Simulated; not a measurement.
The calculation used DFT PBE, scalar-relativistic, plane waves, PAW. All cells share a 420 eV cutoff and Γ-centred k meshes spaced at most about 0.3 Å⁻¹ (about 0.25 or finer for metals, 2π included). No spin polarisation in the final relaxations.

Temperature and zero-point effects are left out.

Two forms of HfAl5N6 were relaxed alike.

A.

```
Hf Al N
1.0
     2.11847   -6.20167    0.00000
     2.11847    6.20167    0.00000
     0.00000    0.00000    4.23262
Hf Al N
1 5 6
Cartesian
  0.0000 0.0000 2.1163
  2.1185 4.0867 0.0000
  2.1185 -2.0748 2.1163
  2.1185 0.0000 0.0000
  2.1185 -4.0867 0.0000
  2.1185 2.0748 2.1163
  2.1185 0.0000 2.1163
  0.0000 0.0000 0.0000
  2.1185 -4.0096 2.1163
  2.1185 2.0475 0.0000
  2.1185 4.0096 2.1163
  2.1185 -2.0475 0.0000
```

B.

```
Hf Al N
1.0
     2.97910    0.00000    0.00000
     0.00000    2.97910    0.00000
     0.00000    0.00000   12.50850
Hf Al N
1 5 6
Direct
  0.00000 0.00000 0.00000
  0.50000 0.50000 0.18146
  0.00000 0.00000 0.34143
  0.50000 0.50000 0.50000
  0.00000 0.00000 0.65857
  0.50000 0.50000 0.81854
  0.00000 0.00000 0.18303
  0.50000 0.50000 0.34101
  0.00000 0.00000 0.50000
  0.50000 0.50000 0.65899
  0.00000 0.00000 0.81697
  0.50000 0.50000 0.00000
```

Question: Which placement of the atoms is lower in energy, and by how much?

Answer: B is lower, by 81 meV/atom. The two share one framework of sites and differ in which element sits where. A has Hf and Al ordered on rock salt sites, space group Cmmm (No. 65), 9.3 Å³/atom and no gap on its mesh; B has Hf and Al ordered on rock salt sites, space group P4/mmm (No. 123), 9.3 Å³/atom and no gap. Counting N atoms around Al and Hf (those within 1.25 times the shortest such distance or 1.15 times the sum of covalent radii, 1.27 where that leaves under three), A and B both have Hf 6, Al 6. In A, Hf has 6 N at 2.12–2.19 Å and 12 Al at 2.97–2.99 Å; Al on a site of symmetry m2m has 6 N at 2.04–2.12 Å, 10 Al at 2.89–2.99 Å and 2 Hf at 2.99 Å; N on a site of symmetry mmm is surrounded by 4 Al at 2.07–2.12 Å and 2 Hf at 2.12 Å; 5 more sites not described. In B, Hf is surrounded by 4 N at 2.11 Å, 2 N at 2.29 Å, 4 Hf at 2.98 Å and 8 Al at 3.10 Å; Al on a site of symmetry 4mm is surrounded by 5 N at 2.00–2.11 Å, 1 N at 2.27 Å, 8 Al at 2.91–2.98 Å and 4 Hf at 3.10 Å; N on a site of symmetry 4mm has 1 Al at 1.98 Å, 4 Al at 2.11 Å and 1 Hf at 2.29 Å; 5 more sites not described. Both come from invented guesses. A third cell relaxed alike, in P-3m1, lies 68 meV/atom below the lower of the two.

Spin–orbit coupling, which can matter for Hf, is left out. Cells relaxed within their symmetry can be saddle points.

Run times: 3 of the runs behind this (PBE cell relaxation; inputs of 12 atoms) took 3.4 to 15 min of wall time each, on one thread of Intel Xeon at 2.5 GHz (Skylake/Cascade Lake). Launch command: `dft run input.yaml --threads 1 --pin off --max-ram 2560MiB --backend cpu --events-out ev --progress --plain --runs-dir out`. The hosts were shared, so the times are rough. The program was a development build.
